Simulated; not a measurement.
Structure optimisation: tungsten, fcc

Computed with DFT, LDA (PW92), plane waves (420 eV) with PAW, scalar-relativistic. (PAW data from PBE, frozen cores regenerated.)

k-point mesh 14×14×14, Fermi-Dirac smearing 0.1 eV, no spin polarisation. Cell and atoms relax.

Starting structure:

```
CELL_PARAMETERS angstrom
0.00000 1.99362 1.99362
1.99362 0.00000 1.99362
1.99362 1.99362 0.00000
ATOMIC_POSITIONS crystal
W 0.00000 0.00000 0.00000
```

**Question.** What cell does the relaxation end in?

**Answer.** Fm-3m with a = 3.974 Å; 15.69 Å³ per atom against 15.85 at the start (-1.0 %).

**Question.** How much energy does the relaxation gain?

**Answer.** 1.5 meV per atom.

Path of the relaxation (the plane waves are chosen anew near the end, which can shift the energy a little):

```json
{"step": "0", "E − E(final) (meV/atom)": "1.46", "V (Å³/atom)": "15.847", "P (GPa)": "-3.01", "max force (eV/Å)": "0.000"}
{"step": "1", "E − E(final) (meV/atom)": "-0.03", "V (Å³/atom)": "15.699", "P (GPa)": "-0.12", "max force (eV/Å)": "0.000"}
{"step": "2", "E − E(final) (meV/atom)": "-0.04", "V (Å³/atom)": "15.693", "P (GPa)": "0.00", "max force (eV/Å)": "0.000"}
{"step": "3", "E − E(final) (meV/atom)": "0.00", "V (Å³/atom)": "15.693", "P (GPa)": "0.00", "max force (eV/Å)": "0.000"}
```

Timing: the run behind this needed 2.6 s (wall time) on 2 threads (processor not recorded). The program was a development build.
